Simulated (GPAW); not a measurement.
# GePd (Pm-3m) in GPAW: single point with PBE

Aim: the single point of GePd with PBE.

Program: GPAW 26.7.0. These are calculated values, not measurements. Logs are shortened: lines on timing, memory, paths and dates and some standing lists are left out, and cuts for length are marked. The log counts tension as positive stress, the text compression.

## Step 1: Starting point

It takes space group Pm-3m (No. 221, cubic). Conventional cell: a = 3.172 Å, b = 3.172 Å, c = 3.172 Å, α = 90.00°, β = 90.00°, γ = 90.00°. Around Ge (site symmetry m-3m) lie 8 Pd at 2.75 Å. Pd (site symmetry m-3m) has 8 Ge at 2.75 Å as nearest neighbours.

The cell was built by a generator and needn't be a form met in nature.

## Step 2: Single point, PBE

POSCAR

```
GePd
1.0
    3.1716700000      0.0000000000      0.0000000000
    0.0000000000      3.1716700000      0.0000000000
    0.0000000000      0.0000000000      3.1716700000
Ge Pd
1 1
Direct
    0.0000000000      0.0000000000      0.0000000000
    0.5000000000      0.5000000000      0.5000000000
```

Potentials or basis: GPAW PAW data sets (gpaw-data 1.2.1), pw.

The run is started by

```console
$ OMP_NUM_THREADS=1 gpaw run POSCAR -p 'mode=PW(600),xc=PBE,kpts={size:(8,8,8),gamma:True},occupations={name:fermi-dirac,width:0.05},nbands=20,convergence={density:1e-05,energy:1e-05},maxiter=150,txt=gpaw.txt' --properties efs -w gs.gpw
```

The program printed:

```text
__  _  _
 | _ |_)|_||  |
 |__||  | ||/\| - 26.7.0

Input parameters:
  mode=PW(ecut=600.0),
  convergence={'density': 1e-05, 'energy': 1e-05},
  kpts=MonkhorstPack(size=[8, 8, 8], gamma=True),
  maxiter=150,
  nbands=20,
  occupations=Occupations(name='fermi-dirac', width=0.05),
  xc=XC(name='PBE')

Diagonalizing LCAO Hamiltonian
Converting LCAO to pw mode
   .-------.
  /|       |
 * |       |
 | |  Pd   |
 | .-------.
 |/       /
 Ge------*

Atoms  # Å, Bohr magnetons
|   | symbol |        x |        y |        z |    initial magnetic moments |
|---|--------|----------|----------|----------|-----------------------------|
| 0 |     Ge | 0.000000 | 0.000000 | 0.000000 | ( 0.0000,  0.0000,  0.0000) |
| 1 |     Pd | 1.585835 | 1.585835 | 1.585835 | ( 0.0000,  0.0000,  0.0000) |

Unit cell  # Å
| periodic |        x |        y |        z |  lengths |    angles |
|----------|----------|----------|----------|----------|-----------|
|      yes | 3.171670 | 0.000000 | 0.000000 | 3.171670 | 90.000000 |
|      yes | 0.000000 | 3.171670 | 0.000000 | 3.171670 | 90.000000 |
|      yes | 0.000000 | 0.000000 | 3.171670 | 3.171670 | 90.000000 |

Number of symmetries: 48
Symmetry operations  # r_c * U_cc + t_c -> r_c
|    | kind |            matrix            |
|----|------|------------------------------|
|  0 |  E   |  1, 0, 0,  0, 1, 0,  0, 0, 1 |
|  1 |  σ   |  1, 0, 0,  0, 1, 0,  0, 0,-1 |
|  2 |  σ   |  1, 0, 0,  0, 0, 1,  0, 1, 0 |
|  3 |  C4  |  1, 0, 0,  0, 0, 1,  0,-1, 0 |
|  4 |  C4  |  1, 0, 0,  0, 0,-1,  0, 1, 0 |
|  5 |  σ   |  1, 0, 0,  0, 0,-1,  0,-1, 0 |
|  6 |  σ   |  1, 0, 0,  0,-1, 0,  0, 0, 1 |
|  7 |  C2  |  1, 0, 0,  0,-1, 0,  0, 0,-1 |
|  8 |  σ   |  0, 1, 0,  1, 0, 0,  0, 0, 1 |
|  9 |  C2  |  0, 1, 0,  1, 0, 0,  0, 0,-1 |
| 10 |  C3  |  0, 1, 0,  0, 0, 1,  1, 0, 0 |
| 11 |  S6  |  0, 1, 0,  0, 0, 1, -1, 0, 0 |
| 12 |  S6  |  0, 1, 0,  0, 0,-1,  1, 0, 0 |
| 13 |  C3  |  0, 1, 0,  0, 0,-1, -1, 0, 0 |
| 14 |  C4  |  0, 1, 0, -1, 0, 0,  0, 0, 1 |
| 15 |  S4  |  0, 1, 0, -1, 0, 0,  0, 0,-1 |
| 16 |  C3  |  0, 0, 1,  1, 0, 0,  0, 1, 0 |
| 17 |  S6  |  0, 0, 1,  1, 0, 0,  0,-1, 0 |
| 18 |  σ   |  0, 0, 1,  0, 1, 0,  1, 0, 0 |
| 19 |  C4  |  0, 0, 1,  0, 1, 0, -1, 0, 0 |
| 20 |  C2  |  0, 0, 1,  0,-1, 0,  1, 0, 0 |
| 21 |  S4  |  0, 0, 1,  0,-1, 0, -1, 0, 0 |
| 22 |  S6  |  0, 0, 1, -1, 0, 0,  0, 1, 0 |
| 23 |  C3  |  0, 0, 1, -1, 0, 0,  0,-1, 0 |
| 24 |  S6  |  0, 0,-1,  1, 0, 0,  0, 1, 0 |
| 25 |  C3  |  0, 0,-1,  1, 0, 0,  0,-1, 0 |
| 26 |  C4  |  0, 0,-1,  0, 1, 0,  1, 0, 0 |
| 27 |  σ   |  0, 0,-1,  0, 1, 0, -1, 0, 0 |
| 28 |  S4  |  0, 0,-1,  0,-1, 0,  1, 0, 0 |
| 29 |  C2  |  0, 0,-1,  0,-1, 0, -1, 0, 0 |
| 30 |  C3  |  0, 0,-1, -1, 0, 0,  0, 1, 0 |
| 31 |  S6  |  0, 0,-1, -1, 0, 0,  0,-1, 0 |
| 32 |  C4  |  0,-1, 0,  1, 0, 0,  0, 0, 1 |
| 33 |  S4  |  0,-1, 0,  1, 0, 0,  0, 0,-1 |
| 34 |  S6  |  0,-1, 0,  0, 0, 1,  1, 0, 0 |
| 35 |  C3  |  0,-1, 0,  0, 0, 1, -1, 0, 0 |
| 36 |  C3  |  0,-1, 0,  0, 0,-1,  1, 0, 0 |
| 37 |  S6  |  0,-1, 0,  0, 0,-1, -1, 0, 0 |
| 38 |  σ   |  0,-1, 0, -1, 0, 0,  0, 0, 1 |
| 39 |  C2  |  0,-1, 0, -1, 0, 0,  0, 0,-1 |
| 40 |  σ   | -1, 0, 0,  0, 1, 0,  0, 0, 1 |
| 41 |  C2  | -1, 0, 0,  0, 1, 0,  0, 0,-1 |
| 42 |  C2  | -1, 0, 0,  0, 0, 1,  0, 1, 0 |
| 43 |  S4  | -1, 0, 0,  0, 0, 1,  0,-1, 0 |
| 44 |  S4  | -1, 0, 0,  0, 0,-1,  0, 1, 0 |
| 45 |  C2  | -1, 0, 0,  0, 0,-1,  0,-1, 0 |
| 46 |  C2  | -1, 0, 0,  0,-1, 0,  0, 0, 1 |
[... 65 lines left out ...]
    |   4s |  2.000 |     -11.726 |    1.005 |
    |   4p |  2.000 |      -3.896 |    1.005 |
    |    s |        |      15.485 |    1.005 |
    |    p |        |      23.315 |    1.005 |
    |    d |        |       0.000 |    1.005 |

    Using partial waves for Ge as LCAO basis

  Pd:
    name:    Palladium
    Z:       46.0
    valence: 16
    core:    30
    charge:  0.0  # [|e|]
    compensation charges:
      type: gauss
      rc: 0.38  # [Å]
      lmax: 2
    cutoffs:
      filter: 2.38  # [Å]
      core: 2.28  # [Å]
    projectors
    | kind |    occ | energy [eV] | rcut [Å] |
    |------|--------|-------------|----------|
    |   5s |  0.000 |      -3.315 |    1.228 |
    |   4p |  6.000 |     -51.209 |    1.360 |
    |   5p |  0.000 |      -0.314 |    1.360 |
    |   4d | 10.000 |      -4.047 |    1.228 |
    |    s |        |      23.896 |    1.228 |
    |    d |        |      23.165 |    1.228 |

    Using partial waves for Pd as LCAO basis

Reference energy: -194325.128571  # eV

eigensolver:
  PPCG
  Converge bands: occupied
  niter=2

density mixing:
  MSR1-Mixer
  Pratt-step length: 0.05
  Maximum mixing coefficient: 0.75
  Old densities: 10
  SVD Regularization: 0.005
  Good broyden scale: 1.0
  Trust region scale: 1.0
  Backstep threshold: 4.0
  History deletion threshold: 6.0
  Fourier metric: weight=20.0, sigma=0.015

occupation numbers:
  Fermi-Dirac:
    width: 0.0500  # eV

poisson solver:
  ecut: 4800.0  # eV

xc functional:
  name: PBE with 2 nearest neighbor stencil

convergence criteria:
- Maximum integral of absolute [dens]ity change: 1e-05 electrons / valence electron
- Maximum [total energy] change in last 3 cyles: 1e-05 eV / valence electron
- Maximum integral of absolute [eigenst]ate change: 4e-08 eV^2 / valence electron
maximum number of iterations: 150

SCF iterations
|iter     | |      energy | eigst |  dens |
|---------|-|-------------|-------|-------|
|iter:   1| |  -11.104086 | +0.41 |       |
|iter:   2| |  -10.153460 | -1.93 | -0.83 |
|iter:   3| |   -8.959703 | -1.14 | -0.96 |
|iter:   4| |   -8.924700 | -2.60 | -1.54 |
|iter:   5| |   -8.906612 | -2.77 | -1.79 |
|iter:   6| |   -8.906347 | -4.72 | -2.80 |
|iter:   7| |   -8.906329 | -5.24 | -3.24 |
|iter:   8| |   -8.906329c| -6.56 | -3.91 |
|iter:   9| |   -8.906330c| -7.60c| -4.52 |
|iter:  10| |   -8.906330c| -8.18c| -5.07c|

Converged in 10 steps
Energy contributions relative to reference atoms: (reference = -194325.128571)

Energy contributions:
  Kinetic:           5.918533
  Coulomb:          -9.257201
  Zero:             -0.166468
  External:          0.000000
  Xc:               -5.398278
  Entropy:          -0.005833
  Spinorbit:         0.000000
  ----------------------------
  Free energy:      -8.909246
  Extrapolated:     -8.906330

dipole moment: (-10.362372, -10.362372, -10.362372)  # |e|*Ang

Fermi level: 9.617
Eigenvalues  # (at kpt = [0.000, 0.000, 0.000])
| band index |      eig [eV] | occ [0-2] |
|------------|---------------|-----------|
|          0 |       -40.806 |     2.000 |
|          1 |       -40.806 |     2.000 |
|          2 |       -40.806 |     2.000 |
|          3 |        -2.422 |     2.000 |
|          4 |         5.356 |     2.000 |
|          5 |         5.356 |     2.000 |
[... 9 lines left out ...]
|         15 |        28.001 |     0.000 |
|         16 |        28.001 |     0.000 |
|        ... |               |           |
|         19 |        29.470 |     0.000 |

No gap
No difference between direct/indirect transitions

Forces  # eV/Ang
|        x |        y |        z |
|----------|----------|----------|
| -0.00000 | -0.00000 | -0.00000 |  # Ge   0
|  0.00000 |  0.00000 |  0.00000 |  # Pd   1

Stress tensor  # eV/Ang^3
|         x |         y |         z |
|-----------|-----------|-----------|
| -0.001693 | -0.000000 |  0.000000 |
| -0.000000 | -0.001693 |  0.000000 |
|  0.000000 |  0.000000 | -0.001693 |

# Writing to gs.gpw (mode='')
```

Run time: 17 s. Hardware: 1 thread of Arm Neoverse V1, shared host; peak memory 0.15 GiB.

What came out:

```yaml
Free_energy: -8.9092 eV
Pressure: 0.3 GPa
Band_gap_on_the_k_mesh: none (metal or under the smearing width)
```

Levels at points of the mesh, in eV from the Fermi level:
| k point | band 8 | band 9 | band 10 | band 11 | band 12 | band 13 |
| --- | --- | --- | --- | --- | --- | --- |
| (0.00, 0.00, 0.00) | -2.34 | -2.34 | 2.29 | 2.29 | 2.29 | 6.36 |
| (0.50, 0.00, 0.00) | -3.53 | -2.26 | -1.13 | 6.34 | 6.34 | 8.03 |
| (0.50, 0.50, 0.00) | -2.98 | -2.98 | -1.60 | -0.47 | 2.31 | 5.47 |
| (0.50, 0.50, 0.50) | -1.56 | -1.56 | 3.06 | 3.06 | 3.06 | 3.22 |
